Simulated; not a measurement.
# InP: the cell at several levels of theory

One table from this session's results is given with a row withheld; the runs are named, their logs left out.

Program: an electronic-structure code. PAW datasets, plane waves, zero pressure. Note: simulated data, non-magnetic, for a generated structure that need not be the stable one.

## The system as given

In-plane lattice: a = 3.998 Å, b = 3.998 Å, γ = 120.0°; thickness between the outer nuclei 0.40 Å. Around In lie 3 P at 2.34 Å; around P lie 3 In at 2.34 Å.

The structure in full:

```
In P
1.0
     3.99778    0.00000    0.00000
    -1.99889    3.46218    0.00000
     0.00000    0.00000   16.00000
In P
1 1
Cartesian
  0.0000 2.3081 8.0000
  1.9989 1.1541 8.4000
```
Two periodic directions, a and b.

The first run:

input.yaml

```yaml
crystal:
  lattice:
    - [3.9977842103, 0.0, 0.0]
    - [-1.9988921052, 3.462182685, 0.0]
    - [0.0, 0.0, 16.0]
  atoms:
    - { symbol: In, position: [0.3333333333, 0.6666666667, 0.5] }
    - { symbol: P, position: [0.6666666667, 0.3333333333, 0.525] }
  periodic: [true, true, false]
kpoints:
  mp_grid: { grid: [6, 6, 1] }
hamiltonian:
  xc: pbe
scf:
  occupations: { method: fermi_dirac, width: 0.02 }
relax:
  f_tol: 0.005
  cell: {}
output:
  write_density: true
  write_potential: true
  elf: true
  volumetric_format: npy
```

Among the steps run: PBE: cell and atoms; Relaxing with r2SCAN; PBEsol: cell and atoms; LDA: cell and atoms; HSE06: cell and atoms.

One of the session's tables, all rows but one given; the rest of the session is left out.

| level | a (Å) | area (Å²/atom) |
| --- | --- | --- |
| PBE | 4.220 | 7.712 |
| r2SCAN | ? | ? |
| PBEsol | 4.170 | 7.531 |
| LDA | 4.136 | 7.408 |
| HSE06 | 4.197 | 7.628 |

Estimate the missing values for r2SCAN.

The run gave: a (Å): 4.196; area (Å²/atom): 7.622. In the column «a (Å)» it lies between PBEsol (4.170) and HSE06 (4.197).

What this shows: From the start to the first minimum the area moved by +11.4 %. The area runs from LDA (least) to PBE (most), a spread of 4.1 %, or 2.0 % in length if all axes shared it alike.

To keep in mind: Warnings in the runs' records: band table not solved further, slab cell height set.

Wall time of the runs with 2 atoms in the input: r2SCAN relaxation, 6.9 s; PBE relaxation, 7.9 s; PBEsol relaxation, 14 s; LDA relaxation, 18 s; HSE06 relaxation, 70 s. They ran on one NVIDIA H100 GPU, with 2 threads of AMD EPYC 7R13 (Zen 3). The times give a sense of scale, and aren't a controlled comparison. The hosts were shared, so the times are rough. The program was a development build.
